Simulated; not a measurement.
## CdSe at a changed volume: Field gradients at the nuclei

The cell is a COD entry, relaxed with PBE at fixed cell and then changed (volume scaled by 1.04, ions relaxed).

```xyz
4
Lattice="4.3556 0.0000 0.0000 -2.1778 3.7720 0.0000 0.0000 0.0000 7.1022" Properties=species:S:1:pos:R:3 pbc="T T T"
Cd    0.0000    2.5147    0.0034
Cd    2.1778    1.2573    3.5545
Se    0.0000    2.5147    2.6727
Se    2.1778    1.2573    6.2238
```

Atom numbers follow the list; atoms alike are taken as one site, whose name carries the number of the first.

Computed with an electronic-structure code: DFT, PBE, plane waves and PAW, scalar-relativistic, 420 eV cutoff, Γ-centred 12×12×6 k-points, Fermi–Dirac smearing 0.02 eV.

C_Q = eQV_zz/h, which is 24.18 MHz for Q = 1 b and V_zz = 10²¹ V/m²; η = (V_xx − V_yy)/V_zz.

```csv
site,atoms (order as listed),first shell,V_zz (10²¹ V/m²),η,C_Q (MHz)
Cd,"1, 2",4 Se at 2.66–2.67 Å,0.16,0.00,–
Se,"3, 4",4 Cd at 2.66–2.67 Å,0.12,0.00,–
```

An axis of threefold or higher order runs through Cd and Se, so V_zz lies along it and η is zero.

Cd, Se have no stable isotope with a ground-state quadrupole moment in the table, so no C_Q is given.

Without spin–orbit coupling (the program notes it for Cd) the gradients can shift by some per cent, and by up to a factor of two, as the program warns.

The relaxation (2 steps) took 38 s of wall time (37 s of CPU time) and 0.68 GiB at its peak, on 1 thread of Intel Xeon Platinum 8375C CPU @ 2.90GHz (Ice Lake) (x86_64; 16 cores open to the job, memory cap 3.0 GiB, no GPU), a shared host with a load of 0.3 a core.
